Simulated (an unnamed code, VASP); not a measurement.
# Co (0001): VASP beside the unnamed code, part 2 of 3

Wanted: the spread between two codes on one cell, functional and k mesh. The cell is taken from a series of runs on this material, whose earlier steps may have relaxed, scaled, displaced or heated it; both programs get it as it stands.

VASP 6.6.1 and the unnamed code.

So far: Starting point; the unnamed code: single point, PBE, pair 1.

**3. VASP: single point, PBE, pair 1**

Level of this step: PBE, spin-polarised from a ferromagnetic start; plane waves and PAW (Co) (VASP).

The same cell, functional, mesh and smearing now go to VASP, with its own data sets.

Lines of VASP's logs that name or quote its potential files are left out.

The input, INCAR:

```
SYSTEM = Co
PREC = Accurate
ENCUT = 520
EDIFF = 1E-06
NELM = 200
ISMEAR = -1
SIGMA = 0.1
LREAL = .FALSE.
ALGO = Normal
GGA = PE
NBANDS = 71
ISPIN = 2
MAGMOM = 1.82 1.75 1.71 1.71 1.71 1.71 1.71 1.71 1.75 1.82
LASPH = .TRUE.
LMAXMIX = 4
LORBIT = 11
LWAVE = .FALSE.
LCHARG = .FALSE.
ISIF = 2
LDIPOL = .TRUE.
IDIPOL = 3
DIPOL = 0.5 0.5 0.5
LVHAR = .TRUE.
GGA_COMPAT = .FALSE.
NELMDL = -8
KPAR = 4
```

The input, POSCAR:

```
Co
1.0
    2.5100000000      0.0000000000      0.0000000000
    1.2550000000      2.1737237635      0.0000000000
    0.0000000000      0.0000000000     36.3204900000
Co
10
Direct
    0.6666666666      0.6666666666      0.2477940138
    1.0000000000      1.0000000000      0.3038397885
    0.6666666666      0.6666666666      0.3598855632
    1.0000000000      1.0000000000      0.4159313379
    0.6666666666      0.6666666666      0.4719771126
    1.0000000000      1.0000000000      0.5280228874
    0.6666666666      0.6666666666      0.5840686621
    1.0000000000      1.0000000000      0.6401144368
    0.6666666666      0.6666666666      0.6961602115
    1.0000000000      1.0000000000      0.7522059862
```

The input, KPOINTS:

```
Automatic mesh
0
Gamma
19 19 1
0 0 0
```

The projector-augmented-wave data sets are Co (PBE family, release 64).

Started as:

```sh
$ mpirun -np 4 vasp_std
```

Numbers of over 12 decimals in the logs are rounded to 6 here.

Log:

```text
[banner, memory and clock lines left out]
running    4 mpi-ranks, on    1 nodes
 distrk:  each k-point on    1 cores,    4 groups
 distr:  one band on    1 cores,    1 groups

 POSCAR found type information on POSCAR Co
 POSCAR found :  1 types and      10 ions
 LDA part: xc-table for (Slater+PW92), standard interpolation
 POSCAR, INCAR and KPOINTS ok, starting setup
 FFT: planning ... GRIDC
 FFT: planning ... GRID_SOFT
 FFT: planning ... GRID
 WAVECAR not read
 entering main loop
       N       E                     dE             d eps       ncg     rms          rms(c)
DAV:   1     0.727843227353E+03    0.72784E+03   -0.38733E+04 11432   0.149E+03
DAV:   2    -0.858602413148E+01   -0.73643E+03   -0.68586E+03 11360   0.325E+02
DAV:   3    -0.776454453174E+02   -0.69059E+02   -0.59675E+02 11934   0.136E+02
DAV:   4    -0.795366147846E+02   -0.18912E+01   -0.18782E+01 12488   0.254E+01
DAV:   5    -0.795761749975E+02   -0.39560E-01   -0.39557E-01 17121   0.252E+00
DAV:   6    -0.795766889987E+02   -0.51400E-03   -0.51400E-03 17179   0.311E-01
DAV:   7    -0.795767027747E+02   -0.13776E-04   -0.13776E-04 17122   0.494E-02
DAV:   8    -0.795767031359E+02   -0.36119E-06   -0.36097E-06 10423   0.875E-03    0.322E+01
DAV:   9    -0.136165116412E+03   -0.56588E+02   -0.17474E+02 14886   0.186E+02    0.781E+01
DAV:  10    -0.121774845630E+03    0.14390E+02   -0.14168E+02 15782   0.127E+02    0.740E+01
DAV:  11    -0.913539660240E+02    0.30421E+02   -0.91917E+01 13831   0.797E+01    0.571E+01
DAV:  12    -0.811593701958E+02    0.10195E+02   -0.95354E+01 15117   0.832E+01    0.373E+01
DAV:  13    -0.924842742401E+02   -0.11325E+02   -0.60254E+01 13892   0.130E+02    0.587E+01
DAV:  14    -0.710934561091E+02    0.21391E+02   -0.28132E+01 13877   0.621E+01    0.362E+01
[...]
DAV:  45    -0.689827299643E+02   -0.18076E-04   -0.21753E-06  7987   0.189E-02    0.177E-02
DAV:  46    -0.689828045386E+02   -0.74574E-04   -0.20223E-06  8088   0.121E-02    0.167E-02
DAV:  47    -0.689828344253E+02   -0.29887E-04   -0.96668E-07  7657   0.689E-03    0.143E-02
DAV:  48    -0.689828611654E+02   -0.26740E-04   -0.50276E-07  7510   0.652E-03    0.112E-02
DAV:  49    -0.689828789516E+02   -0.17786E-04   -0.37313E-07  7493   0.600E-03    0.786E-03
DAV:  50    -0.689828856941E+02   -0.67424E-05   -0.29076E-07  7281   0.506E-03    0.570E-03
DAV:  51    -0.689828882909E+02   -0.25968E-05   -0.32201E-07  7325   0.632E-03    0.293E-03
DAV:  52    -0.689828890963E+02   -0.80542E-06   -0.16258E-07  7120   0.346E-03
   1 F= -.68982889E+02 E0= -.68813243E+02  d E =-.339293E+00  mag=    16.5485
```

From OUTCAR (step 3):

```text
ion  position               nearest neighbor table
   1  0.667  0.667  0.248-   2 2.50   2 2.50   2 2.50
   2  0.000  0.000  0.304-   1 2.50   3 2.50   1 2.50   3 2.50   1 2.50   3 2.50
   3  0.667  0.667  0.360-   4 2.50   2 2.50   4 2.50   2 2.50   4 2.50   2 2.50
   4  0.000  0.000  0.416-   3 2.50   5 2.50   3 2.50   5 2.50   3 2.50   5 2.50
   5  0.667  0.667  0.472-   4 2.50   4 2.50   4 2.50   6 2.50   6 2.50   6 2.50
   6  0.000  0.000  0.528-   7 2.50   7 2.50   7 2.50   5 2.50   5 2.50   5 2.50
   7  0.667  0.667  0.584-   8 2.50   6 2.50   8 2.50   6 2.50   8 2.50   6 2.50
   8  0.000  0.000  0.640-   7 2.50   9 2.50   7 2.50   9 2.50   7 2.50   9 2.50
   9  0.667  0.667  0.696-   8 2.50  10 2.50   8 2.50  10 2.50   8 2.50  10 2.50
  10  0.000  0.000  0.752-   9 2.50   9 2.50   9 2.50

  LATTYP: Found a hexagonal cell.
 ALAT       =     2.5100000000
 C/A-ratio  =    14.4703147410

 Subroutine GETGRP returns: Found 12 space group operations
 (whereof  6 operations were pure point group operations)

The static configuration has the point symmetry C_3v.
 The point group associated with its full space group is D_3d.

 Found     40 irreducible k-points:

   k-points           NKPTS =     40   k-points in BZ     NKDIM =     40   number of bands    NBANDS=     71

   dimension x,y,z NGX =    20 NGY =   20 NGZ =  270
   dimension x,y,z NGXF=    40 NGYF=   40 NGZF=  540

   ENCUT  =  520.0 eV  38.22 Ry    6.18 a.u.   4.67  4.67 67.53*2*pi/ulx,y,z

   NELECT =      90.0000    total number of electrons

 k-points in reciprocal lattice and weights: Automatic mesh
   0.00000000  0.00000000  0.00000000       0.003
   0.05263158  0.00000000  0.00000000       0.017
   0.10526316  0.00000000  0.00000000       0.017
   0.15789474 -0.00000000  0.00000000       0.017
   0.21052632 -0.00000000  0.00000000       0.017
   0.26315789 -0.00000000  0.00000000       0.017
   0.31578947 -0.00000000  0.00000000       0.017
   0.36842105 -0.00000000  0.00000000       0.017
   0.42105263 -0.00000000  0.00000000       0.017
[...]
-0.36842105  0.26315789  0.00000000       0.017
  -0.36842105  0.31578947  0.00000000       0.017

 dipolmoment           0.000000      0.000000      0.000004 electrons x Angstroem

 average (electrostatic) potential at core
       1 -85.0299       2 -85.1385       3 -85.0889       4 -85.0858       5 -85.0813
       6 -85.0813       7 -85.0858       8 -85.0888       9 -85.1384      10 -85.0298

 E-fermi :   3.4550

 spin component 1
 k-point     1 :       0.0000    0.0000    0.0000
  band No.  band energies     occupation
    ...
     56       2.5325      0.99990
     57       2.5325      0.99990
     58       2.5677      0.99986
     59       2.5677      0.99986
     60       3.3144      0.80327
     61       3.5233      0.33573
     62       8.0513      0.00000
     63       8.1629      0.00000
     64       8.8614      0.00000
     65       9.6305      0.00000
    ...

 k-point     2 :       0.0526    0.0000    0.0000
  band No.  band energies     occupation
    ...
     55       2.4862      0.99994
     56       2.5407      0.99989
     57       2.5784      0.99984
     58       2.6898      0.99953
     59       3.0927      0.97400
     60       3.6815      0.09412
     61       3.9367      0.00803
     62       8.1384      0.00000
     63       8.2469      0.00000
     64       8.9462      0.00000
    ...

 k-point     3 :       0.1053    0.0000    0.0000
  band No.  band energies     occupation
    ...
     54       2.4991      0.99993
     55       2.5616      0.99987
     56       2.6061      0.99979
     57       2.7012      0.99947
     58       3.1157      0.96750
     59       3.7167      0.06807
     60       4.3664      0.00011
     61       4.7259      0.00000
     62       8.3994      0.00000
     63       8.4963      0.00000
    ...

 k-point     4 :       0.1579   -0.0000    0.0000
  band No.  band energies     occupation
    ...
     53       2.5150      0.99992
     54       2.5841      0.99983
     55       2.5881      0.99983
     56       2.6413      0.99971
     57       3.0243      0.98671
     58       3.6229      0.15733
     59       4.3862      0.00009
     60       5.1577      0.00000
     61       5.6469      0.00000
     62       8.8333      0.00000
    ...

 k-point     5 :       0.2105   -0.0000    0.0000
  band No.  band energies     occupation
    ...
     53       2.5320      0.99990
     54       2.6145      0.99978
     55       2.6757      0.99959
     56       2.8223      0.99822
     57       3.4103      0.60996
     58       4.1793      0.00071
     59       5.0969      0.00000
     60       6.0145      0.00000
     61       6.6533      0.00000
     62       9.4382      0.00000
    ...

 k-point     6 :       0.2632   -0.0000    0.0000
  band No.  band energies     occupation
    ...
     52       2.5539      0.99988
     53       2.5736      0.99985
     54       2.6392      0.99971
     55       2.7052      0.99945
     56       3.1185      0.96660
     57       3.8611      0.01694
     58       4.7880      0.00000
     59       5.8485      0.00000
     60       6.9188      0.00000
     61       7.7289      0.00000
    ...

  Total       -4.8330168     -4.8330168     -4.2915734      0.0000000     -0.0000000     -0.0000000
  in kB      -39.0750111    -39.0750111    -34.6974339      0.0000000     -0.0000000     -0.0000000
  external PRESSURE =     -37.6158187 kB  Pullay stress =       0.0000000 kB

  energy-cutoff  :      520.00
  volume of cell :      198.17
      direct lattice vectors                 reciprocal lattice vectors
     2.510000000  0.000000000  0.000000000     0.398406375 -0.230020028  0.000000000
     1.255000000  2.173723763  0.000000000     0.000000000  0.460040055  0.000000000
     0.000000000  0.000000000 36.320490000     0.000000000  0.000000000  0.027532668

 POSITION                                       TOTAL-FORCE (eV/Angst)
 -----------------------------------------------------------------------------------
      2.51000      1.44915      9.00000         0.000000     -0.000000      0.469165
      0.00000      0.00000     11.03561        -0.000000     -0.000000     -0.361803
      2.51000      1.44915     13.07122        -0.000000     -0.000000      0.102917
      0.00000      0.00000     15.10683        -0.000000      0.000000     -0.039971
      2.51000      1.44915     17.14244         0.000000     -0.000000      0.016174
      0.00000      0.00000     19.17805        -0.000000     -0.000000     -0.016174
      2.51000      1.44915     21.21366         0.000000     -0.000000      0.039971
      0.00000      0.00000     23.24927         0.000000      0.000000     -0.102917
      2.51000      1.44915     25.28488         0.000000     -0.000000      0.361803
      0.00000      0.00000     27.32049        -0.000000      0.000000     -0.469165
 -----------------------------------------------------------------------------------
    total drift:                               -0.000000     -0.000000      0.000614

  FREE ENERGIE OF THE ION-ELECTRON SYSTEM (eV)
  ---------------------------------------------------
  free  energy   TOTEN  =       -68.9828890963 eV

  energy  without entropy=      -68.6435959790  energy(sigma->0) =      -68.81324254

 vacuum level on the upper side and lower side of the slab         8.408         8.408

 total charge
# of ion       s       p       d       tot
------------------------------------------
    1        0.472   0.386   7.217   8.074
    2        0.476   0.500   7.247   8.223
    3        0.479   0.501   7.249   8.229
    4        0.479   0.502   7.247   8.228
    5        0.479   0.502   7.247   8.228
    6        0.479   0.502   7.247   8.228
    7        0.479   0.502   7.247   8.228
    8        0.479   0.501   7.249   8.229
    9        0.476   0.500   7.247   8.223
   10        0.472   0.386   7.217   8.074
--------------------------------------------------
tot          4.770   4.780  72.413  81.963

 magnetization (x)
# of ion       s       p       d       tot
------------------------------------------
    1       -0.010  -0.041   1.814   1.763
    2       -0.015  -0.053   1.754   1.687
    3       -0.013  -0.053   1.713   1.647
    4       -0.014  -0.053   1.719   1.651
    5       -0.014  -0.053   1.716   1.649
    6       -0.014  -0.053   1.716   1.649
    7       -0.014  -0.053   1.719   1.651
    8       -0.013  -0.053   1.713   1.647
    9       -0.015  -0.053   1.754   1.687
   10       -0.010  -0.041   1.814   1.763
--------------------------------------------------
tot         -0.133  -0.505  17.433  16.795

[... 6 further parts left out ...]
```

The magnetic state follows from one typed start and may not be the lowest.

**4. Side by side**

Known differences besides the potentials themselves: VASP starts from the moments at which the unnamed code ended; the data sets hold 170 valence electrons in the unnamed code (on its default PAW (the set named soft_2) files) and 90 in VASP; the cutoff is 420 eV in the unnamed code and 520 eV in VASP; site moments are counted in spheres of each program's own size. Total energies have different zeros and are not compared.

Both answers:

| quantity | unnamed code | VASP | difference |
| --- | --- | --- | --- |
| total moment (μB) | 16.63 | 16.55 | +0.08 |
| moment on Co1 (μB) | 1.82 | 1.76 | +0.05 |
| moment on Co10 (μB) | 1.82 | 1.76 | +0.05 |
| moment on Co9 (μB) | 1.75 | 1.69 | +0.06 |
| moment on Co2 (μB) | 1.75 | 1.69 | +0.06 |
| moment on Co4 (μB) | 1.71 | 1.65 | +0.06 |
| moment on Co7 (μB) | 1.71 | 1.65 | +0.06 |
| moment on Co6 (μB) | 1.71 | 1.65 | +0.06 |
| moment on Co5 (μB) | 1.71 | 1.65 | +0.06 |
| work function, lower of the two faces (eV) | 4.98 | 4.95 | +0.03 |
| work function, higher of the two faces (eV) | 4.98 | 4.95 | +0.03 |

Where the cell holds vacuum, a pressure given here is an average over it and none of the material.

**5. The unnamed code: single point, PBE, pair 2**

A single point takes one fixed geometry, so differences don't come from the geometry; what else differs is listed under the comparison. This pair takes another cell of the material, with 13 atoms against 10 for the pair before.

The cell is taken from a series of runs on this material, whose earlier steps may have relaxed, scaled, displaced or heated it; both programs get it as it stands.

The input, input.yaml:

```yaml
crystal:
  lattice:
    - [2.51, 0.0, 0.0]
    - [1.255, 2.1737237635, 0.0]
    - [0.0, 0.0, 42.42732]
  atoms:
    - { symbol: Co, position: [0.0, 0.0, 0.2121274688], spin: 1.7 }
    - { symbol: Co, position: [0.6666666667, 0.6666666667, 0.260106224], spin: 1.7 }
    - { symbol: Co, position: [0.0, 0.0, 0.3080849792], spin: 1.7 }
    - { symbol: Co, position: [0.6666666667, 0.6666666667, 0.3560637344], spin: 1.7 }
    - { symbol: Co, position: [0.0, 0.0, 0.4040424896], spin: 1.7 }
    - { symbol: Co, position: [0.6666666667, 0.6666666667, 0.4520212448], spin: 1.7 }
    - { symbol: Co, position: [0.0, 0.0, 0.5], spin: 1.7 }
    - { symbol: Co, position: [0.6666666667, 0.6666666667, 0.5479787552], spin: 1.7 }
    - { symbol: Co, position: [0.0, 0.0, 0.5959575104], spin: 1.7 }
    - { symbol: Co, position: [0.6666666667, 0.6666666667, 0.6439362656], spin: 1.7 }
    - { symbol: Co, position: [0.0, 0.0, 0.6919150208], spin: 1.7 }
    - { symbol: Co, position: [0.6666666667, 0.6666666667, 0.739893776], spin: 1.7 }
    - { symbol: Co, position: [0.0, 0.0, 0.7878725312], spin: 1.7 }
magnetization:
  spin_polarized: true
kpoints:
  mp_grid: { grid: [19, 19, 1] }
hamiltonian:
  xc: pbe
scf:
  occupations: { method: fermi_dirac, width: 0.1 }
  convergence: { dr2_threshold: 1.0e-09 }
efield:
  axis: 3
  dipole_correction: true
  ramp_position: 0.97
  ramp_width: 0.06
output:
  write_potential: true
  write_density: true
  volumetric_format: npy
```

Started as:

```sh
$ dft run input.yaml --threads 4 --pin off --max-ram 6144MiB --backend cpu --events-out ev --progress --plain --runs-dir out
```

Log:

```text
[...]
Crystal: 13 atoms, lattice volume = 231.485 Å³
Basis set: ecut = 420 eV, 4527 PW (Γ)
Bands: 146, of which v1, the nominal top of the filled ones, is band 111 counted from 1 (110 counted from 0)
Symmetry: 6 space group operations
k-points: 40 of 361 (time reversal used)
[...]
k-point 1 ↑: bands = [... 107 lower, 7.8051, 7.9141, 7.9353, 8.0511, 8.0592, 8.1159, 8.1901, 8.2006, ... 31 higher]
  k-point 2 ↑: bands = [... 107 lower, 7.7415, 7.7589, 7.8469, 7.8852, 7.9406, 8.0347, 8.0484, 8.1812, ... 31 higher]
  k-point 39 ↓: bands = [... 107 lower, 10.4454, 10.4914, 10.5185, 10.5394, 10.5427, 10.5478, 10.5870, 10.5891, ... 31 higher]
[key lines of the parts left out:]
SCF converged after 20 iterations
Magnetization: 21.5155 μB (121.2577 up, 99.7423 down)
Free energy (F): -66638.633454 eV
Fermi energy:    9.523746 eV
Dipole field:    D = 0.000001 V/Å  (p = 0.000001 e·Å, saw-weighted, corrected)
Work function:   Φ+ = 4.9815 eV   Φ− = 4.9815 eV
```

Wall time 6 min (4 threads of AMD EPYC 7R43 (Zen 3), shared host).

[end of part 2 of 3]

[Lines on the potential files, build, host, timing and source positions are cut from VASP's logs without a mark.]

[Logs are printed without paths, hosts, clocks, repeated set-up lines and the standing remarks that a program may print on its own settings, such as how far it seeks lower states.]

[Hosts, paths, dates, database ids (printed as entryN), source tags and the programs' standing remarks are cut or masked in the printed files.]

[VASP runs that did not converge can be left out without a line of their own.]
